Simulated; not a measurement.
input.yaml

```yaml
crystal:
  lattice:
    - [0.0, 4.3217002875, 4.3217002875]
    - [4.3217002875, 0.0, 4.3217002875]
    - [4.3217002875, 4.3217002875, 0.0]
  atoms:
    - { symbol: Yb, position: [0.125, 0.125, 0.125] }
    - { symbol: Yb, position: [0.875, 0.875, 0.875] }
hamiltonian:
  xc: pbe
  pseudopotentials:
    kind: paw
    paw:
      Yb: "pseudopotentials/Yb.paw"
basis:
  ecutwfc: 420
  fft_grid_basis: typed
kpoints:
  mp_grid: { grid: [7, 7, 7], shift: [0, 0, 0] }
magnetization:
  spin_polarized: false
scf:
  occupations: { method: fermi_dirac, width: 0.1 }
  lower_state_search: "off"
output:
  stress: true
```

Output

```
band count auto-derived: 30 (N_el = 48.0; filled up to band 24; 29 by the electrons, moments and atoms)
Engine: dft, x86_64-unknown-linux-gnu
Pseudopotentials: kind: paw
Pseudopotential: Yb, paw, valence charge 24, recommended cutoff 420 eV (normal) 
Functional definition: PBE
  parameter kappa = 0.804
  parameter beta = 0.06672455060314922
  exchange = pbe_x(kappa = kappa, mu = beta*pi^2/3)
  correlation = pbe_c(beta = beta)
Crystal: 2 atoms, lattice volume = 161.434 Å³
Basis set: ecut = 420 eV, 3143 PW (Γ)
Bands: 30, of which v1, the nominal top of the filled ones, is band 24 counted from 1 (23 counted from 0)
Symmetry: 48 space group operations
Space group: Fd-3m (ITA 227), of the structure as read, at distance tolerance 5.4e-5 Å
k-points: 20 of 343
Non-local potential: Yb, projectors of the file, l = 0: 3, l = 1: 2, l = 2: 2, l = 3: 3
PAW form: soft (Blöchl's): semilocal exchange-correlation on the pseudo side does not see the compensation charge
PAW one-centre angular grid: Yb, 590 points (default); XC on 64 Gauss nodes
Initial density: superposition of atomic densities (neutral atoms: chi_scale 0, normalization atom), corrected by the library's trained network
Initial wavefunctions: pseudopotential atomic-orbital guess
Functional: x = pbe(κ = 0.804, μ = 0.2195149727645171), c = pbe(β = 0.06672455060314922)
SCF iter   1: F=—  HF=-27587.824280 eV  |F-HF|=—  |Δ(HF+E_count)|=         —  Δρ=5.56e-3  dr2=4.38e-2  ethr=1.77e-3  ⟨swp⟩=4.7  Hψ=2172  notcnv=0
SCF iter   2: F=—  HF=-27588.073266 eV  |F-HF|=—  |Δ(HF+E_count)|=   2.49e-1  Δρ=6.25e-2  dr2=5.82e0  ethr=9.12e-5  ⟨swp⟩=3.0  Hψ=1731  notcnv=0
SCF iter   3: F=—  HF=-27587.793189 eV  |F-HF|=—  |Δ(HF+E_count)|=   2.80e-1  Δρ=1.92e-3  dr2=5.52e-3  ethr=9.12e-5  ⟨swp⟩=2.8  Hψ=1527  notcnv=0
SCF iter   4: F=—  HF=-27587.796773 eV  |F-HF|=—  |Δ(HF+E_count)|=   3.58e-3  Δρ=3.80e-3  dr2=2.09e-2  ethr=1.15e-5  ⟨swp⟩=2.0  Hψ=924  notcnv=0  recentre
SCF iter   5: F=—  HF=-27587.793449 eV  |F-HF|=—  |Δ(HF+E_count)|=   3.32e-3  Δρ=8.69e-4  dr2=1.17e-3  ethr=1.15e-5  ⟨swp⟩=2.0  Hψ=882  notcnv=0
SCF iter   6: F=—  HF=-27587.793317 eV  |F-HF|=—  |Δ(HF+E_count)|=   1.32e-4  Δρ=5.55e-4  dr2=4.69e-4  ethr=2.45e-6  ⟨swp⟩=1.1  Hψ=603  notcnv=0
SCF iter   7: F=—  HF=-27587.793282 eV  |F-HF|=—  |Δ(HF+E_count)|=   3.50e-5  Δρ=2.07e-4  dr2=6.55e-5  ethr=9.77e-7  ⟨swp⟩=1.0  Hψ=600  notcnv=0
SCF iter   8: F=—  HF=-27587.793344 eV  |F-HF|=—  |Δ(HF+E_count)|=   6.20e-5  Δρ=1.20e-4  dr2=2.29e-5  ethr=1.36e-7  ⟨swp⟩=1.0  Hψ=600  notcnv=0
SCF iter   9: F=—  HF=-27587.793342 eV  |F-HF|=—  |Δ(HF+E_count)|=   2.05e-6  Δρ=3.45e-5  dr2=2.01e-6  ethr=4.78e-8  ⟨swp⟩=1.0  Hψ=600  notcnv=0
SCF iter  10: F=—  HF=-27587.793342 eV  |F-HF|=—  |Δ(HF+E_count)|=   1.12e-7  Δρ=1.53e-5  dr2=4.39e-7  ethr=4.18e-9  ⟨swp⟩=1.1  Hψ=601  notcnv=0
SCF iter  11: F=-27587.793342 eV  HF=-27587.793342 eV  |F-HF|=4.24e-8  |Δ(HF+E_count)|=   1.96e-9  Δρ=2.95e-6  dr2=9.76e-9  ethr=2.08e-10  ⟨swp⟩=3.0  Hψ=2664  notcnv=0
SCF 1 converged in 11 iterations: F = -27587.793342 eV  dr2 = 9.76e-9
SCF converged after 11 iterations
Free energy (F): -27587.793342 eV
Harris-Foulkes:  -27587.793342 eV  (|F-HF|=4.24e-8)
Internal energy: -27587.643805 eV  (E = F + TS)
E sigma→0 (E₀):  -27587.718573 eV
Entropy (-TS):   -0.149537 eV (-74.768 meV/atom)
Fermi energy:    3.531726 eV
--- Per-component energies (eV) ---
  E_band       = -357.481537
  E_kinetic    = 692.091194
  E_local      = -16405.076699  (includes V_loc(G=0)·N_el)
  E_nonlocal   = 1129.110383
  E_hartree    = 7206.555744
  E_xc         = -317.195457
  E_vxc        = -394.190677  (∫ρ·V_xc dr)
  E_paw        = -14723.964675  (= ΣΔE_a)
  E_vpaw       = 207.457986  (= ΣTr[D̂ρ^β])
  E_aug_tail   = 0.000005  (compensation charges beyond the density's cutoff)
  E_ewald      = -5169.164301
  E_smearing   = -0.149537  (= −TS)
  E_closure    = -0.000000  (closes the sum)
  Σ components = -27587.793342   (vs F -27587.793342, Δ=0.00e0)
--- Stress (GPa, compression-positive) ---
        0.021983       0.000000      -0.000000
       -0.000000       0.021983      -0.000000
        0.000000      -0.000000       0.021983
  P = ⅓ Tr σ = 0.0220 GPa (0.220 kbar)
```

Launched by

```sh
dft run input.yaml --threads 1 --pin off --max-ram 3584MiB --backend cpu --events-out ev --progress --plain --runs-dir out
```

On 1 thread of Intel(R) Xeon(R) Platinum 8259CL CPU @ 2.50GHz (Skylake/Cascade Lake) (shared host) this took about 13 s of wall time and 11 s of CPU time.
